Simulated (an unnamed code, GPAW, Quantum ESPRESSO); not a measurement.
**Graphene with a substitutional Mn in every 14 sites: bands and core levels**

Wanted: the XPS lines and the band structure of graphene with a substitutional Mn in every 14 sites.

Method: DFT, PBE, plane-wave PAW, default files, scalar-relativistic, in the first sound run; inputs show where later runs differ, in the unnamed code, Quantum ESPRESSO 7.5 and GPAW 26.7.0.

### Step 1. The starting structure

The cell holds 2 atoms: 2 C. Its edges and angles: a = 2.467 Å, b = 2.467 Å, c = 16.000 Å, α = 90.0°, β = 90.0°, γ = 120.0°. It derives from C. Vacuum lies along c.

As a file:

```cif
data_structure
_symmetry_space_group_name_H-M 'P 1'
_symmetry_Int_Tables_number 1
_cell_length_a 2.4670
_cell_length_b 2.4670
_cell_length_c 16.0000
_cell_angle_alpha 90.000
_cell_angle_beta 90.000
_cell_angle_gamma 120.000
_cell_volume 84.33
loop_
_atom_site_label
_atom_site_type_symbol
_atom_site_fract_x
_atom_site_fract_y
_atom_site_fract_z
_atom_site_occupancy
C1 C 0.33333 0.66667 0.50000 1
C2 C 0.66667 0.33333 0.50000 1
```

### Step 2. The plain sheet

The plain sheet, as typed and not relaxed, is the reference.

The input, input.yaml:

```yaml
crystal:
  lattice:
    - [2.467, 0.0, 0.0]
    - [-1.2335, 2.1364846711, 0.0]
    - [0.0, 0.0, 16.0]
  atoms:
    - { symbol: C, position: [0.3333333333, 0.6666666667, 0.5] }
    - { symbol: C, position: [0.6666666667, 0.3333333333, 0.5] }
kpoints:
  mp_grid: { grid: [30, 30, 1] }
  band_path:
    path:
      - [0.3333333333333, 0.3333333333333, 0.0]
      - [0.0, 0.0, 0.0]
      - [0.5, 0.0, 0.0]
      - [0.3333333333333, 0.3333333333333, 0.0]
    npoints: 20
scf:
  occupations: { method: fermi_dirac, width: 0.03 }
  n_extra_bands: 8
hamiltonian:
  xc: pbe
  pseudopotentials: { kind: paw }
output:
  forces: true
  write_potential: true
  volumetric_format: []
  dos:
    projected: true
    de: 0.05
    e_range: [-30, 12]
    method: { smearing: { sigma: 0.1, scheme: gaussian } }
  fatbands: true
```

Started as:

```
$ dft run input.yaml --threads 8 --pin off --max-ram 22528MiB --backend cpu --events-out ev --progress --plain --runs-dir out
```

Numbers of over 12 decimals in the logs are rounded to 6 here.

What it wrote:

```text
scf.n_extra_bands = 8 over 4 filled bands (N_el = 8.0): the run solves 12 bands
Engine: dft, x86_64-unknown-linux-gnu
Pseudopotentials: kind: paw
Pseudopotential: C, paw, valence charge 4, recommended cutoff 420 eV (normal), C.paw
Functional definition: PBE
  parameter kappa = 0.804
  parameter beta = 0.066725
  exchange = pbe_x(kappa = kappa, mu = beta*pi^2/3)
  correlation = pbe_c(beta = beta)
Crystal: 2 atoms, lattice volume = 84.331 Å³
Basis set: ecut = 420 eV, 1583 PW (Γ), exchange–correlation on 36×36×216 points (8 copies of the dense FFT grid, shifted against one another)
Bands: 12, of which v1, the nominal top of the filled ones, is band 4 counted from 1 (3 counted from 0)
Symmetry: 24 space group operations
Space group: P6/mmm (ITA 191), of the structure as read, at distance tolerance 4.4e-5 Å
k-points: 91 of 900
Non-local potential: C, projectors of the file, l = 0: 2, l = 1: 2, l = 2: 1
PAW form: soft (Blöchl's): semilocal exchange-correlation on the pseudo side does not see the compensation charge
PAW one-centre angular grid: C, 110 points (default); XC on 64 Gauss nodes
Initial density: superposition of atomic densities (neutral atoms: chi_scale 0, normalization atom), corrected by the library's trained network
Initial wavefunctions: pseudopotential atomic-orbital guess
Functional: x = pbe(κ = 0.804, μ = 0.219515), c = pbe(β = 0.066725)
SCF iter   1: F=—  HF=-501.885286 eV  |F-HF|=—  |Δ(HF+E_count)|=         —  Δρ=1.95e-3  dr2=2.83e-3  ethr=1.77e-3  ⟨swp⟩=6.1  Hψ=6919  notcnv=0  defer=10
preconditioner: auto → LDOS  [metal: Δε(μ)=0.000 eV  Ē_g=18.242 eV  σ=0.030 eV  W_gap=0.00  n_scr=8 (ndim 8)  ℏωp=11.4 eV  f_vac=0.742  D(μ)=0.07/eV (n_scr^D=2)  β→1.0]
SCF iter   2: F=—  HF=-501.885344 eV  |F-HF|=—  |Δ(HF+E_count)|=   5.79e-5  Δρ=5.87e-4  dr2=3.93e-4  ethr=3.53e-5  ⟨swp⟩=3.2  Hψ=3191  notcnv=0  defer=173
SCF iter   3: F=—  HF=-501.885160 eV  |F-HF|=—  |Δ(HF+E_count)|=   1.84e-4  Δρ=9.00e-5  dr2=3.65e-6  ethr=4.91e-6  ⟨swp⟩=3.1  Hψ=2101  notcnv=0  defer=173
SCF iter   4: F=—  HF=-501.885218 eV  |F-HF|=—  |Δ(HF+E_count)|=   5.82e-5  Δρ=6.01e-6  dr2=1.65e-8  ethr=4.56e-8  ⟨swp⟩=3.3  Hψ=2239  notcnv=0  defer=173
iter 5 did not close the SCF: its close was put off for the readings that it lacked (scf_convergence_deferred on its scf_iter line)
SCF iter   5: F=-501.885218 eV  HF=-501.885218 eV  |F-HF|=9.53e-10  |Δ(HF+E_count)|=   1.15e-7  Δρ=7.22e-7  dr2=3.08e-10  ethr=2.06e-10  ⟨swp⟩=2.4  Hψ=1362  notcnv=0  defer=173
SCF iter   6: F=-501.885218 eV  HF=-501.885218 eV  |F-HF|=4.77e-12  |Δ(HF+E_count)|=   1.04e-9  Δρ=3.48e-8  dr2=6.97e-13  ethr=3.84e-12  ⟨swp⟩=11.6  Hψ=7345  notcnv=0
SCF 1 converged in 6 iterations: F = -501.885218 eV  dr2 = 6.97e-13
  greatest PAW one-centre occupation: 0.672 electrons in one spin orbital (limit 2), on the C atom at site 1 (counted from 0), in its partial waves of l = 0
NSCF: frozen V_eff on 61 k-points
WARN: The output density's exchange-correlation potential varies sharply where the density is thin. Do not read a vacuum level from v_tot or v_xc, or from such a field of the output density. On a cell that repeats whose density bears no net charge and no dipole along the vacuum's axis use v_es (v_loc + v_h of the components); under efield.dipole_correction with no amplitude use v_es + v_field, which holds any externa [...]
SCF converged after 6 iterations
Free energy (F): -501.885218 eV
Harris-Foulkes:  -501.885218 eV  (|F-HF|=4.77e-12)
Internal energy: -501.885033 eV  (E = F + TS)
E sigma→0 (E₀):  -501.885126 eV
Entropy (-TS):   -0.000185 eV (-0.092 meV/atom)
Fermi energy:    -1.889355 eV
--- Per-component energies (eV) ---
  E_band       = -88.280394
  E_kinetic    = 181.563907
  E_local      = -2549.342823  (includes V_loc(G=0)·N_el)
  E_nonlocal   = 54.558813
  E_hartree    = 1178.624358
  E_xc         = -95.903855
  E_vxc        = -118.719262  (∫ρ·V_xc dr)
  E_paw        = -198.673726  (= ΣΔE_a)
  E_vpaw       = -13.589793  (= ΣTr[D̂ρ^β])
  E_aug_tail   = 0.000015  (compensation charges beyond the density's cutoff)
  E_ewald      = 927.288279
  E_smearing   = -0.000185  (= −TS)
  E_closure    = -0.000000  (closes the sum)
  Σ components = -501.885218   (vs F -501.885218, Δ=0.00e0)
--- Forces (eV/Å), atoms counted from 1 ---
  atom   1  C     -0.00000000    -0.00000000     0.00000000
  atom   2  C     -0.00000000     0.00000000     0.00000000
  max |Σ_I F_I| component: 2.22e-16 eV/Å
--- Band table (eV; the first three rows and the last of 91) ---
  k-point 0: bands = [-21.4025, -9.5022, -4.9381, -4.9381, 1.3661, 2.2261, 2.7096, 4.2995, ... 4 higher]
  k-point 1: bands = [-21.3763, -9.4709, -5.0471, -4.9958, 1.4017, 2.2621, 2.7459, 4.3354, ... 4 higher]
  k-point 2: bands = [-21.2977, -9.3768, -5.3631, -5.1604, 1.5086, 2.3700, 2.8549, 4.4429, ... 4 higher]
  k-point 90: bands = [-14.4918, -14.4918, -12.4496, -1.8894, -1.8894, 8.7233, 10.9738, 10.9738, ... 4 higher]
```

Elapsed: 1.1 s, on 8 threads of AMD EPYC 7B13 (Zen 3), shared host; peak memory 0.51 GiB; 6.6 s of CPU time.

Numbers from this step:

| Item | Value |
| --- | --- |
| free energy | -501.8852 eV |
| energy at zero smearing | -501.8851 eV |
| Fermi energy | -1.889 eV |
| symmetry operations | 24 |
| zero of energy | Fermi level |
| share of occupied states in no projected shell | 0.0062 of the occupied states in the window |
| DOS at the Fermi level | 0.0423 states/eV/cell |
| work function, upper face | 4.248 eV |
| work function, lower face | 4.248 eV |

The electronic bands at the labelled points (eV, zero at the Fermi level; # counts the bands kept):

| point | #1 | #2 | #3 | #4 | #5 | #6 |
| --- | --- | --- | --- | --- | --- | --- |
| K | -12.60 | -10.56 | 0.00 | 0.00 | 10.61 | 12.86 |
| halfway | -7.78 | -6.42 | -5.33 | 5.92 | 6.36 | 6.79 |
| Γ | -7.61 | -3.05 | -3.05 | 3.25 | 4.12 | 4.60 |
| halfway | -7.44 | -5.88 | -5.06 | 5.26 | 6.12 | 6.64 |
| M | -13.24 | -6.43 | -2.36 | 1.68 | 7.36 | 11.10 |
| halfway | -12.84 | -8.24 | -1.76 | 1.45 | 9.90 | 11.60 |
| K | -12.60 | -10.56 | 0.00 | 0.00 | 10.61 | 12.86 |

The electronic bands as a text plot (rows in eV, shown from -8.0 to 4.6 only):

```
    4.3 |        *      ** **********  **      *
    3.8 |                 ***       ***         *
    3.3 |       *            *******             *
    2.8 |     **                                  *
    2.2 |    *                                     *
    1.7 |   *                                       *******
    1.2 |  *                                               ***
    0.7 | *                                                   **
    0.1 |*                                                      *
   -0.4 | *                                                    **
   -0.9 |  *                                                  *
   -1.4 |   *                                              ***
   -2.0 |    *                                          ***
   -2.5 |     **                                   *****
   -3.0 |                     *****               *
   -3.5 |       *          ****   ****           *
   -4.1 |        *        ***       * **        *
   -4.6 |         *      **          *  **   ***
   -5.1 |          **   **            *   ***
   -5.6 |            ***               *  *****
   -6.2 |           *****               **     ******
   -6.7 |          *   ***             ***           ***
   -7.2 |         *  **   ****     ****   *             **
   -7.7 |        *  *         *****                       *
         K                      Γ                    M          K
```

The DOS has structure finer than the step of the table below, so its rows give means over 1 eV, whole bins alone (the curve runs from -21.2 to 9.28 eV). Peaks (eV: height): total -6.4: 1.16, -4.8: 0.929, -3.7: 0.779, -2.1: 0.716, 6.4: 1.22, 8.0: 2.16, 8.5: 2.86; C 2p -7.0: 0.832, -6.4: 1.12, -5.3: 0.778, -4.8: 0.908, -3.7: 0.771, -2.1: 0.713, 8.4: 1.09; C 2s -19.3: 0.282, -18.5: 0.272, -18.2: 0.274, -14.6: 0.284, 7.5: 0.368, 7.9: 0.429, 8.4: 0.466.

The DOS by E, zero at the Fermi level; means over each step; values in states/eV/cell:

| E (eV) | total | C 2p | C 2s |
| --- | --- | --- | --- |
| -20 | 0.0141 | 3.2e-4 | 0.0135 |
| -19 | 0.300 | 0.0418 | 0.253 |
| -18 | 0.314 | 0.0901 | 0.218 |
| -17 | 0.321 | 0.119 | 0.197 |
| -16 | 0.328 | 0.139 | 0.184 |
| -15 | 0.356 | 0.160 | 0.192 |
| -14 | 0.303 | 0.134 | 0.166 |
| -13 | 0.277 | 0.183 | 0.0901 |
| -12 | 0.387 | 0.254 | 0.129 |
| -11 | 0.295 | 0.202 | 0.0904 |
| -10 | 0.363 | 0.284 | 0.0753 |
| -9 | 0.388 | 0.321 | 0.0636 |
| -8 | 0.471 | 0.410 | 0.0563 |
| -7 | 0.841 | 0.781 | 0.0458 |
| -6 | 0.857 | 0.823 | 0.0244 |
| -5 | 0.642 | 0.623 | 0.0141 |
| -4 | 0.579 | 0.571 | 0.00532 |
| -3 | 0.484 | 0.482 | 5.0e-4 |
| -2 | 0.355 | 0.354 | 0 |
| -1 | 0.112 | 0.112 | 0 |
| 0 | 0.0284 | 0.0283 | 0 |
| 1 | 0.155 | 0.152 | 0 |
| 2 | 0.434 | 0.418 | 0 |
| 3 | 0.328 | 0.263 | 2.3e-4 |
| 4 | 0.523 | 0.211 | 1.2e-4 |
| 5 | 0.838 | 0.190 | 1.5e-4 |
| 6 | 0.925 | 0.172 | 1.2e-4 |
| 7 | 1.25 | 0.149 | 0.0542 |
| 8 | 1.97 | 0.463 | 0.333 |

From the Fermi level. The planar mean, electrostatic potential by z:

| z (Å) | planar mean, electrostatic potential (eV) |
| --- | --- |
| 0.0 | 4.25 |
| 0.5 | 4.25 |
| 1.0 | 4.25 |
| 1.5 | 4.25 |
| 2.0 | 4.25 |
| 2.5 | 4.25 |
| 3.0 | 4.25 |
| 3.5 | 4.25 |
| 4.0 | 4.25 |
| 4.5 | 4.25 |
| 5.0 | 4.25 |
| 5.5 | 4.24 |
| 6.0 | 4.17 |
| 6.5 | 3.83 |
| 7.0 | 1.81 |
| 7.5 | -9.97 |
| 8.0 | -28.3 |
| 8.5 | -9.97 |
| 9.0 | 1.81 |
| 9.5 | 3.83 |
| 10.0 | 4.17 |
| 10.5 | 4.24 |
| 11.0 | 4.25 |
| 11.5 | 4.25 |
| 12.0 | 4.25 |
| 12.5 | 4.25 |
| 13.0 | 4.25 |
| 13.5 | 4.25 |
| 14.0 | 4.25 |
| 14.5 | 4.25 |
| 15.0 | 4.25 |
| 15.5 | 4.25 |

The spectra weight each projected shell by its atomic cross section (Dirac–Hartree–Slater) and angular factor, for linear light with the analyser at 0° from the polarisation. Broadening, on top of any smearing of the DOS itself: a Gaussian of 0.6 eV and a Lorentzian of 0.2 eV plus 0.03 times the binding energy (full widths), Fermi edge at 300 K. Each atom is damped by exp[−depth/(λ cos θ)], θ = 75° from the normal, λ from the universal curve. Curves are cut 10 eV under the photon energy, above any shell that the free atom's threshold puts out of reach, or at the lower edge of the window: 11.2 eV at 21.2 eV, 21.2 eV at 60 eV, 21.2 eV at 150 eV, 21.2 eV at 1486.7 eV and 21.2 eV at 8047.8 eV. Dipole terms alone, which is rough above 3 keV; no background, satellites or final-state effects.

Share of each shell in the spectrum's area (%), by photon energy:

| shell | 21.2 eV | 60 eV | 150 eV | 1486.7 eV | 8047.8 eV |
| --- | --- | --- | --- | --- | --- |
| C 2s | 1.9 | 29.1 | 58.1 | 95.5 | 99.3 |
| C 2p | 98.1 | 70.9 | 41.9 | 4.5 | 0.7 |

Cross sections used, in Mb an electron:

| shell | 21.2 eV | 60 eV | 150 eV | 1486.7 eV | 8047.8 eV |
| --- | --- | --- | --- | --- | --- |
| C 2s | 0.58 | 0.38 | 0.084 | 3.1e-4 | 2.0e-6 |
| C 2p | 2.7 | 0.33 | 0.024 | 9.8e-6 | 1.2e-8 |

The DOS is smeared over a finite mesh, so a small value at the Fermi level depends on both. At the Fermi level the DOS is 0.04 states/eV a cell, a small value.

[end of part 1 of 9]

[Logs are printed without paths, hosts, clocks, repeated set-up lines and the standing remarks that a program may print on its own settings, such as how far it seeks lower states.]

[Hosts, paths, dates, database ids (printed as entryN), source tags and the programs' standing remarks are cut or masked in the printed files.]

[Maps of the electrostatic potential energy from the unnamed code leave out the sawtooth potential of an applied field or a dipole correction, so their vacuum need not be flat; work functions include it.]
